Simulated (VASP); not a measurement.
# Si2W (I4/mmm) in VASP: further runs

The runs below take Si2W through relaxation of cell and atoms, electrostatic potential, with LDA.

All numbers are computed with VASP 6.6.1; they aren't measurements. Logs are shortened: lines on timing, memory, paths and dates and some standing lists are left out, and cuts for length are marked.

### Step 1. Starting point

It takes space group I4/mmm (No. 139, tetragonal). The conventional cell has a = 3.200 Å, b = 3.200 Å, c = 7.800 Å, α = 90.00°, β = 90.00°, γ = 90.00°. W (site symmetry 4/mmm) is surrounded by 10 Si at 2.60 to 2.61 Å. Around Si (site symmetry 4mm) lie 5 Si at 2.57 to 2.62 Å and 5 W at 2.60 to 2.61 Å.

The cell was built by a generator and needn't be a form met in nature.

### Step 2. Relaxation of cell and atoms, LDA

Input file INCAR:

```
SYSTEM = Si2W
PREC = Accurate
ENCUT = 600
EDIFF = 1E-7
ISMEAR = 1
SIGMA = 0.1
LREAL = .False.
LASPH = .True.
NELM = 120
ALGO = Fast
ISIF = 3
LWAVE = .False.
LCHARG = .False.
GGA = CA
IBRION = 2
NSW = 40
EDIFFG = -0.005
```

Input file KPOINTS:

```
Automatic mesh
0
Gamma
  14 14 18
  0 0 0
```

Input file POSCAR:

```
Si2W
1.0
   -1.6000000000      1.6000000000      3.9000000000
    1.6000000000     -1.6000000000      3.9000000000
    1.6000000000      1.6000000000     -3.9000000000
W Si
1 2
Direct
    0.0000000000      0.0000000000      0.0000000000
    0.3350000000      0.3350000000      0.0000000000
    0.6650000000      0.6650000000      0.0000000000
```

Potentials or basis: VASP PAW LDA potentials, release 64 (W_sv, Si).

The run is started by

```sh
$ cat potpaw_LDA.64/W_sv/POTCAR potpaw_LDA.64/Si/POTCAR > POTCAR
$ mpirun -np 1 vasp_std > vasp.out
```

OUTCAR:

```text
SYSTEM = Si2W
   PREC = Accurate
   ENCUT = 600
   EDIFF = 1E-7
   ISMEAR = 1
   LREAL = .False.
   LASPH = .True.
   NELM = 120
   ISIF = 3
   GGA = CA
   IBRION = 2
   NSW = 40
   EDIFFG = -0.005

 ion  position               nearest neighbor table
   1  0.000  0.000  0.000-   3 2.60   3 2.60   3 2.60   2 2.60   3 2.60   2 2.60   2 2.60   2 2.60
                             2 2.61   3 2.61
   2  0.335  0.335  0.000-   3 2.57   1 2.60   1 2.60   1 2.60   1 2.60   1 2.61   3 2.62   3 2.62
                             3 2.62   3 2.62
   3  0.665  0.665  0.000-   2 2.57   1 2.60   1 2.60   1 2.60   1 2.60   1 2.61   2 2.62   2 2.62
                             2 2.62   2 2.62

  LATTYP: Found a body centered tetragonal cell.
 ALAT       =     3.2000000000
 C/A-ratio  =     2.4375000000

  Lattice vectors:

 A1 = (  -1.6000000000,   1.6000000000,   3.9000000000)
 A2 = (   1.6000000000,  -1.6000000000,   3.9000000000)
 A3 = (   1.6000000000,   1.6000000000,  -3.9000000000)

Analysis of symmetry for initial positions (statically):
=====================================================================
 Subroutine PRICEL returns:
 Original cell was already a primitive cell.

 Routine SETGRP: Setting up the symmetry group for a
 body centered tetragonal supercell.

 Subroutine GETGRP returns: Found 16 space group operations
 (whereof 16 operations were pure point group operations)
 out of a pool of 16 trial point group operations.

The static configuration has the point symmetry D_4h.

Analysis of symmetry for dynamics (positions and initial velocities):
=====================================================================
 Subroutine PRICEL returns:
 Original cell was already a primitive cell.

 Routine SETGRP: Setting up the symmetry group for a
 body centered tetragonal supercell.

 Subroutine GETGRP returns: Found 16 space group operations
 (whereof 16 operations were pure point group operations)
 out of a pool of 16 trial point group operations.

The dynamic configuration has the point symmetry D_4h.

 Subroutine INISYM returns: Found 16 space group operations
 (whereof 16 operations are pure point group operations),
 and found     1 'primitive' translations

----------------------------------------------------------------------------------------

                                     Primitive cell

  volume of cell :      39.9360

  direct lattice vectors                    reciprocal lattice vectors
    -1.600000000  1.600000000  3.900000000     0.000000000  0.312500000  0.128205128
     1.600000000 -1.600000000  3.900000000     0.312500000  0.000000000  0.128205128
     1.600000000  1.600000000 -3.900000000     0.312500000  0.312500000  0.000000000

  length of vectors
     4.508880127  4.508880127  4.508880127     0.337776265  0.337776265  0.441941738

  position of ions in fractional coordinates (direct lattice)
     0.000000000  0.000000000  0.000000000
     0.335000000  0.335000000  0.000000000
     0.665000000  0.665000000  0.000000000

  ion indices of the primitive-cell ions
   primitive index   ion index
                 1           1
                 2           2
                 3           3

----------------------------------------------------------------------------------------

 KPOINTS: Automatic mesh

Automatic generation of k-mesh.
 Grid dimensions read from file:
 generate k-points for:   14   14   18

 Generating k-lattice:

  Cartesian coordinates                     Fractional coordinates (reciprocal lattice)
     0.000000000  0.022321429  0.009157509     0.071428571  0.000000000  0.000000000
     0.022321429  0.000000000  0.009157509     0.000000000  0.071428571  0.000000000
     0.017361111  0.017361111  0.000000000     0.000000000  0.000000000  0.055555556

  Length of vectors
     0.024126876  0.024126876  0.024552319

[... 21 lines left out ...]

 WARNING: IBZKPT: internal override: KBLOWUP is changed to .FALSE.
      ... skipping the blow-up phase ...

 Subroutine IBZKPT returns following result:
 ===========================================

 Found    915 irreducible k-points:

 Following reciprocal coordinates:
            Coordinates               Weight
  0.000000  0.000000  0.000000      1.000000
  0.071429  0.000000  0.000000      4.000000
  0.142857  0.000000  0.000000      4.000000
  0.214286  0.000000  0.000000      4.000000
  0.285714  0.000000  0.000000      4.000000
  0.357143 -0.000000  0.000000      4.000000
[... 16 lines left out ...]
  0.214286  0.142857  0.000000      4.000000
  0.285714  0.142857  0.000000      4.000000
 [... further k-points ...]
   k-points           NKPTS =    915   k-points in BZ     NKDIM =    915   number of bands    NBANDS=     15
   number of dos      NEDOS =    301   number of ions     NIONS =      3
   total plane-waves  NPLWV =  46656
   dimension x,y,z NGX =    36 NGY =   36 NGZ =   36
   dimension x,y,z NGXF=    72 NGYF=   72 NGZF=   72
   ions per type =               1   2
   NGX,Y,Z   is equivalent  to a cutoff of  13.27, 13.27, 13.27 a.u.
   NGXF,Y,Z  is equivalent  to a cutoff of  26.55, 26.55, 26.55 a.u.
 SYSTEM =  Si2W
   PREC   = accura    normal or accurate (medium, high low for compatibility)
   ISTART =      0    job   : 0-new  1-cont  2-samecut
   ICHARG =      2    charge: 1-file 2-atom 10-const
   ISPIN  =      1    spin polarized calculation?
   LNONCOLLINEAR =      F non collinear calculations
   LSORBIT =      F    spin-orbit coupling
   LASPH  =      T    aspherical Exc in radial PAW
   ENCUT  =  600.0 eV  44.10 Ry    6.64 a.u.   9.01  9.01  9.01*2*pi/ulx,y,z
   NELM   =    120;   NELMIN=  2; NELMDL= -5     # of ELM steps
   EDIFF  = 0.1E-06   stopping-criterion for ELM
   LREAL  =      F    real-space projection
   EDIFFG = -.5E-02   stopping-criterion for IOM
   NSW    =     40    number of steps for IOM
   IBRION =      2    ionic relax: 0-MD 1-quasi-New 2-CG
   NFREE  =      1    steps in history (QN), initial steepest desc. (CG)
   ISIF   =      3    stress and relaxation
   ISYM   =      2    0-nonsym 1-usesym 2-fastsym
   POTIM  = 0.5000    time-step for ionic-motion
   TEBEG  =    0.0;   TEEND  =   0.0 temperature during run
   PSTRESS=    0.0 pullay stress
   NELECT =      22.0000    total number of electrons
   NUPDOWN=      -1.0000    fix difference up-down
   EMIN   =  10.00;   EMAX   =-10.00  energy-range for DOS
   EFERMI =   0.00;   METHOD = LEGACY
   ISMEAR =     1;   SIGMA  =   0.10  broadening in eV -4-tet -1-fermi 0-gaus
   EFERMI_NEDOS =   21; number of points for ismear=-14 and -15
   IALGO  =     68    algorithm
   IMIX   =      4    mixing-type and parameters
     AMIX     =   0.40;   BMIX     =  1.00
     AMIX_MAG =   1.60;   BMIX_MAG =  1.00
  volume/ion in A,a.u.               =      13.31        89.83
  Fermi-wavevector in a.u.,A,eV,Ry     =   1.342026  2.536061 24.504546  1.801033
  Thomas-Fermi vector in A             =   2.470213
   LORBIT       =      0    0 simple, 1 ext, 2 COOP (PROOUT), +10 PAW based schemes
   GGA     = CA    functional components
   LHFCALC =     F    Hartree Fock is set to
   AEXX    =    0.0000 exact exchange contribution
   IVDW    =     0    specifies the selected vdW correction
   LEPSILON=     F    determine dielectric tensor
   LRPA    =     F    only Hartree local field effects (RPA)
 conjugate gradient relaxation of ions
 non-spin polarized calculation
 RMM-DIIS sequential band-by-band and
 Methfessel and Paxton  Order N= 1 SIGMA  =   0.10
  energy-cutoff  :      600.00
  volume of cell :       39.94
 maximum number of plane-waves:      1352
   NGX = 17   NGY = 17   NGZ = 17

--------------------------------------- Ionic step        1  -------------------------------------------

 number of electron      21.9999999 magnetization

 Free energy of the ion-electron system (eV)
  ---------------------------------------------------
  ext. energy  EPLUGINS =         0.00000000
  ---------------------------------------------------
  free energy    TOTEN  =       -27.35409363 eV

  energy without entropy =      -27.35409270  energy(sigma->0) =      -27.35409332

------------------------ aborting loop because EDIFF is reached ----------------------------------------

  FORCE on cell =-STRESS in cart. coord.  units (eV):
  Direction    XX          YY          ZZ          XY          YZ          ZX
  --------------------------------------------------------------------------------------
  -------------------------------------------------------------------------------------
  Total       -0.5336431     -0.5336431     -0.5327435      0.0000000      0.0000000     -0.0000000
  in kB      -21.4090279    -21.4090279    -21.3729364      0.0000000      0.0000000     -0.0000000
  external PRESSURE =     -21.3969974 kB  Pullay stress =       0.0000000 kB
[... 246 lines left out ...]
--------------------------------------- Ionic step        8  -------------------------------------------

 number of electron      21.9999999 magnetization

 Free energy of the ion-electron system (eV)
  ---------------------------------------------------
  ext. energy  EPLUGINS =         0.00000000
  ---------------------------------------------------
  free energy    TOTEN  =       -27.35664079 eV

  energy without entropy =      -27.35664155  energy(sigma->0) =      -27.35664104

 E-fermi :  12.1731     XC(G=0): -12.7492

 val. band max:       12.1693226693   @ k =  -0.4286  -0.4286   0.4444
 cond. band min:      12.2183156240   @ k =  -0.2857   0.4286   0.4444
 fundamental gap:      0.0489929548
 Fermi energy:        12.1730866169

 k-point     1 :       0.0000    0.0000    0.0000
  band No.  band energies     occupation
      1     -61.1553      2.00000
      2     -25.7023      2.00000
      3     -25.6631      2.00000
      4     -25.6631      2.00000
      5      -1.9723      2.00000
      6       5.2429      2.00000
      7       8.5190      2.00000
      8       8.7489      2.00000
      9       9.3154      2.00000
     10       9.3154      2.00000
     11      12.8201     -0.00000
     12      15.0843      0.00000
     13      15.1444      0.00000
     14      15.3762      0.00000
[... 401 lines left out ...]
      2     -25.8071      2.00000
      3     -25.6946      2.00000
      4     -25.6883      2.00000
      5       0.0851      2.00000
      6       4.4098      2.00000
      7       6.5967      2.00000
      8       8.3010      2.00000
      9       9.2572      2.00000
     10       9.6343      2.00000
     11      10.2529      2.00000
     12      14.2294      0.00000
     13      14.7608      0.00000
     14      16.0828      0.00000
     15      16.9388      0.00000

 [... further k-points ...]

------------------------ aborting loop because EDIFF is reached ----------------------------------------

  FORCE on cell =-STRESS in cart. coord.  units (eV):
  Direction    XX          YY          ZZ          XY          YZ          ZX
  --------------------------------------------------------------------------------------
  -------------------------------------------------------------------------------------
  Total       -0.0054781     -0.0054781     -0.0113869      0.0000000      0.0000000     -0.0000000
  in kB       -0.2218072     -0.2218072     -0.4610527      0.0000000      0.0000000     -0.0000000
  external PRESSURE =      -0.3015557 kB  Pullay stress =       0.0000000 kB
[... 18 lines left out ...]
  FREE ENERGIE OF THE ION-ELECTRON SYSTEM (eV)
  ---------------------------------------------------
  free  energy   TOTEN  =       -27.3566407889 eV

  energy  without entropy=      -27.3566415468  energy(sigma->0) =      -27.35664104

 reached required accuracy - stopping structural energy minimisation
```

It took 29 min on 1 thread of Intel Xeon Platinum 8559C (Emerald Rapids), shared host; peak memory 0.76 GiB.

Results:

```yaml
Free_energy: -27.3566 eV
Relaxed_volume: 13.19 Å³/atom
Relaxed_cell: a = 4.496 Å, b = 4.496 Å, c = 4.496 Å, α = 138.45°, β = 138.45°, γ = 60.21°
Space_group_after_relaxing_to_0.05_Å: I4/mmm (No. 139)
Energy_gained_by_relaxing: 0.8 meV/atom
Ionic_steps: 8
Pressure_after_relaxing: 0.0 GPa
Band_gap_on_the_k_mesh: none (metal or under the smearing width)
```

Step by step:
| step | energy change (eV) | largest force (eV/Å) | pressure (GPa) | volume (Å³) |
| --- | --- | --- | --- | --- |
| 1 | 0.0000 | 0.0217 | -2.14 | 39.94 |
| 2 | 0.0060 | 0.0744 | 4.21 | 38.92 |
| 3 | -0.0025 | 0.0403 | 0.00 | 39.57 |
| 4 | -0.0025 | 0.0406 | 0.04 | 39.57 |
| 5 | -0.0025 | 0.0036 | 0.04 | 39.56 |
| 6 | -0.0025 | 0.0065 | 0.04 | 39.56 |
| 7 | -0.0025 | 0.0023 | -0.06 | 39.58 |
| 8 | -0.0025 | 0.0006 | -0.03 | 39.57 |

Final structure:
```
W Si
1.0
    -1.59473    1.59473    3.88984
     1.59473   -1.59473    3.88984
     1.59473    1.59473   -3.88984
W Si
1 2
Direct
  0.00000 0.00000 0.00000
  0.33471 0.33471 0.00000
  0.66529 0.66529 0.00000
```

Levels at points of the mesh, in eV from the Fermi level:
```csv
k point,band 9,band 10,band 11,band 12,band 13,band 14
"(0.00, 0.00, 0.00)",-2.86,-2.86,0.65,2.91,2.97,3.20
"(0.50, 0.00, 0.00)",-2.82,-2.82,-0.44,2.77,2.87,4.03
"(0.50, 0.50, 0.00)",-5.03,-3.31,-1.64,2.92,3.03,3.22
"(0.50, 0.50, 0.50)",-0.77,-0.77,-0.50,-0.50,0.83,4.59
```

### Step 3. Electrostatic potential, LDA

This run uses another cell than the first one, of 13.19 Å³/atom, 0.991 times its volume.

Input file INCAR:

```
SYSTEM = Si2W
PREC = Accurate
ENCUT = 520
EDIFF = 1E-7
ISMEAR = 1
SIGMA = 0.1
LREAL = .False.
LASPH = .True.
NELM = 60
ALGO = Fast
ISIF = 2
LWAVE = .False.
LCHARG = .True.
GGA = CA
LVHAR = .True.
```

KPOINTS is that of step 2.

Input file POSCAR:

```
Si2W                                    
1.0
   -1.5947300389      1.5947300389      3.8898393852
    1.5947300389     -1.5947300389      3.8898393852
    1.5947300389      1.5947300389     -3.8898393852
  W               Si            
     1     2
Direct
     0.0000000000000000    0.0000000000000000    0.0000000000000000
     0.3347136556962371    0.3347136556962371    0.0000000000000000
     0.6652863443037631    0.6652863443037631    1.0000000000000000
```

Potentials or basis: VASP PAW LDA potentials, release 64 (W_sv, Si).

The run is started by

```sh
$ cat potpaw_LDA.64/W_sv/POTCAR potpaw_LDA.64/Si/POTCAR > POTCAR
$ mpirun -np 1 vasp_std > vasp.out
```

Run time: 7.7 min. Hardware: 1 thread of Intel Xeon Platinum 8559C (Emerald Rapids), shared host; peak memory 0.63 GiB.

Results (log left out):

| Property | Result |
| --- | --- |
| Free energy | -27.3563 eV |
| Pressure | 0.0 GPa |
| Band gap on the k mesh | none (metal or under the smearing width) |

Levels at points of the mesh, in eV from the Fermi level:
| k point | band 7 | band 8 | band 9 | band 10 | band 11 | band 12 | band 13 | band 14 | band 15 |
| --- | --- | --- | --- | --- | --- | --- | --- | --- | --- |
| (0.00, 0.00, 0.00) | -3.65 | -3.42 | -2.86 | -2.86 | 0.65 | 2.91 | 2.97 | 3.20 | 3.20 |
| (0.50, 0.00, 0.00) | -5.78 | -4.81 | -2.82 | -2.82 | -0.44 | 2.77 | 2.87 | 4.03 | 5.22 |
| (0.50, 0.50, 0.00) | -5.98 | -5.43 | -5.03 | -3.31 | -1.64 | 2.92 | 3.03 | 3.22 | 4.44 |
| (0.50, 0.50, 0.50) | -3.95 | -2.60 | -0.77 | -0.77 | -0.50 | -0.50 | 0.83 | 4.59 | 5.06 |

The run has no spin-orbit coupling, so splittings on W are missing.
